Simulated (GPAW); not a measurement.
A run of GPAW 26.7.0 is set up as follows.

The input run.py:

```python
from ase.calculators.mixing import SumCalculator
from ase.filters import FrechetCellFilter
from ase.io import read, write
from ase.optimize import BFGS
from dftd3.ase import DFTD3
from gpaw import GPAW, PW

atoms = read('C.xyz')

calc = GPAW(mode=PW(800),
            xc='PBE',
            kpts={'size': (6, 6, 20), 'gamma': True},
            occupations={'name': 'fermi-dirac', 'width': 0.05},
            nbands=8,
            convergence={'density': 1e-05, 'forces': 0.0001},
            maxiter=150,
            txt='gpaw.txt')
atoms.calc = SumCalculator([calc, DFTD3(method='pbe', damping='d3op')])
opt = BFGS(FrechetCellFilter(atoms), trajectory='relax.traj', logfile='-')
done = opt.run(fmax=0.02, steps=60)
calc.write('gs.gpw')
write('result.traj', atoms)
print('Converged:', done)
print('Cell:', atoms.cell.cellpar().round(4))
print('Volume:', round(atoms.get_volume(), 4))
print(atoms.get_scaled_positions().round(5))
```

C.xyz

```xyz
1
Lattice="4.2551700000 0.0000000000 0.0000000000 0.0000000000 4.2551700000 0.0000000000 0.0000000000 0.0000000000 1.2822900000" Properties=species:S:1:pos:R:3 pbc="T T T"
C      2.1275850000      2.1275850000      0.6411450000
```

Potentials or basis: GPAW PAW data sets (gpaw-data 1.2.1), pw.

Run with:

```bash
$ OMP_NUM_THREADS=1 python run.py
```

Estimate the dispersion energy per atom.

-0.099 eV.

Predict the relaxed cell.

a = 3.246 Å, b = 3.246 Å, c = 1.282 Å, α = 90.00°, β = 90.00°, γ = 90.00°.

What does it give for the band gap on the k mesh?

None (metal or under the smearing width).

The path:
| step | energy change (eV) | largest force (eV/Å) | pressure (GPa) | volume (Å³) |
| --- | --- | --- | --- | --- |
| 1 | 0.0000 | 0.0000 | -0.25 | 23.22 |
| 2 | -0.0008 | 0.0000 | -1.09 | 23.18 |
| 3 | -0.0022 | 0.0000 | -1.32 | 22.94 |
| 4 | -0.0424 | 0.0000 | -9.56 | 15.66 |
| 5 | -0.0243 | 0.0000 | -10.86 | 12.61 |
| 6 | -0.0665 | 0.0000 | -6.05 | 14.43 |
| 7 | -0.0750 | 0.0000 | -2.39 | 14.08 |
| 8 | -0.0760 | 0.0000 | 0.10 | 13.58 |
| 9 | -0.0759 | 0.0000 | 0.05 | 13.51 |

Caveat: the real-space grid changes only in steps as the cell moves; the volume moved by over 15 % at a fixed basis, so the end points are rough; pairwise dispersion overbinds metals, which lowers pressure and volume.

Timing: the GPAW run behind this took 2.1 min of wall time on one thread of Intel Xeon Platinum 8488C (Sapphire Rapids). The host was shared, so the time is rough.
